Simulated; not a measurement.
**Ru, omega (AlB2-type): geometry optimisation**

Computed with an electronic-structure code, DFT, BLYP, plane waves (420 eV) with PAW, scalar-relativistic. (PAW data from PBE, frozen cores regenerated.)

k-point mesh 9×9×12, Fermi-Dirac smearing 0.1 eV, no spin polarisation. Cell and atoms relax.

Starting structure:

```
Ru
1.0
     4.24692    0.00000    0.00000
    -2.12346    3.67794    0.00000
     0.00000    0.00000    2.60336
Ru
3
Cartesian
  0.0000 0.0000 0.0000
  0.0000 2.4520 1.3017
  2.1235 1.2260 1.3017
```

**Question.** The pressure at the start is 27.0 GPa. By how much does the volume change?

**Answer.** From 13.55 to 14.80 Å³ per atom, 9.2 %. The final cell has a = 4.332 Å, c = 2.733 Å (c/a = 0.631).

**Question.** How much energy does the relaxation gain?

**Answer.** 103.4 meV per atom.

Timing: the BLYP relaxation behind this (3 atoms in its input) needed 16 s (wall time) on 2 threads of Intel Xeon Platinum 8488C (Sapphire Rapids). The host was shared, so the time is rough. The program was a development build.
